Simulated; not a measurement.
## Charge transition levels of a Cs vacancy next to H started in the widest void in cubic perovskite CsSnBr3

Supercell of 40 atoms (a = 11.500 Å, b = 11.500 Å, c = 11.500 Å, α = 90.00°, β = 90.00°, γ = 90.00°), the single k point (¼, ¼, ¼) without its symmetry partners, the program with PAW and plane waves, without spin–orbit coupling. Each charge state was relaxed with PBEsol; other functionals are single points on PBEsol atoms; where several starts ran, each row takes the lowest. The valence top and gap of the host come from its small cell on a dense mesh, with the band extrema sought between the mesh points, lined up by the mean potential. Energies hold the monopole and alignment terms (assumed dielectric constant 30) and put the Fermi level at the host's valence top.

PBEsol (host gap 0.17 eV):

```csv
charge,energy less that of q = 0 (eV),moment (μB),nearest atoms to the placed atom or the middle of the vacant sites (Å)
0,0.000,0 (no spin),"Br 1.57, Br 1.92, Sn 2.85, Br 3.52"
−2,-0.703,0 (no spin),"Sn 1.83, Cs 3.08, Br 3.20, Br 3.21, Br 3.22"
```

(1) Where do the PBEsol transition levels lie? A level (q/q′) is [E(q′) − E(q)]/(q − q′).

HSE06 (host gap 0.65 eV):

| charge | energy less that of q = 0 (eV) | moment (μB) | nearest atoms to the placed atom or the middle of the vacant sites (Å) |
| --- | --- | --- | --- |
| 0 | 0.000 | 0 (no spin) | Br 1.57, Br 1.92, Sn 2.85, Br 3.52 |
| −2 | -0.640 | 0 (no spin) | Sn 1.83, Cs 3.08, Br 3.20, Br 3.21, Br 3.22 |

(2) Where do the HSE06 transition levels lie? A level (q/q′) is [E(q′) − E(q)]/(q − q′).

A level within a few tenths of an eV of an edge may be shallow, or near the edge only because that functional's gap is too small. A cell of this size at one k point can't place a shallow carrier.

Each state relaxed from few starts and may have missed a lower structure; the structure can change with the charge, also beyond the atoms listed.

The alignment term reaches 1.01 eV here, and the levels are uncertain by a good part of that.

The ideal cubic host may itself distort around the defect, which enters these energies.

A level outside the gap means that one of its two charge states isn't stable for a Fermi level in the gap, in this cell.

Answers

(1) Among the charges computed, from the valence top: (0/−2) at -0.35 eV, below the gap, across charges that are missing here (it is a level only if those are never the lowest).

(2) Among the charges computed, from the valence top: (0/−2) at -0.32 eV, below the gap, across charges that are missing here (it is a level only if those are never the lowest).

The change in hydrogen's surroundings suggests a two-electron conversion from protonic to hydridic character. In the neutral state, H sits unevenly between two Br atoms, at 1.57 and 1.92 Å, as expected for a proton in a stretched, hydrogen-bonded Br–H unit that compensates the negatively charged Cs vacancy. In the doubly negative state its nearest neighbour is Sn at 1.83 Å, a somewhat long contact that probably marks a weak hydride-like bond to the electropositive cation.

Both functionals put the doubly negative state below the neutral one throughout the gap, which would make hydrogen add to the vacancy's acceptor charge rather than passivate it. That remains tentative, and the agreement between functionals doesn't test the electrostatic terms they share. Both host gaps are also well below the measured one, probably because of the functionals and the missing octahedral tilts; omitting spin–orbit coupling acts the other way. Without a separated reference, the energies don't show whether hydrogen binds to the vacancy.

Wall times, where recorded: PBEsol single point (5 runs, 2 to 40 atoms), 1.5 to 29 s each on 2 to 8 threads, plus one NVIDIA GB300 GPU for one of the runs; PBEsol relaxation (2 runs, 40 atoms), 3 min each on 7 threads; HSE06 single point (7 runs, 2 to 40 atoms), 2.8 s to 7.6 min each on 2 to 8 threads, plus one NVIDIA GB300 GPU for one of the runs. They ran on 2 to 8 threads of Arm Neoverse V2 (where recorded), plus one NVIDIA GB300 GPU for 2 of the runs. Launch command of the longest: `dft run in.yaml --threads 7 --pin off --max-ram 13300MiB --runs-dir r --events-out ev --progress --plain`. The times give a sense of scale, and aren't a controlled comparison. Some machines were shared with other jobs. The program was a development build.
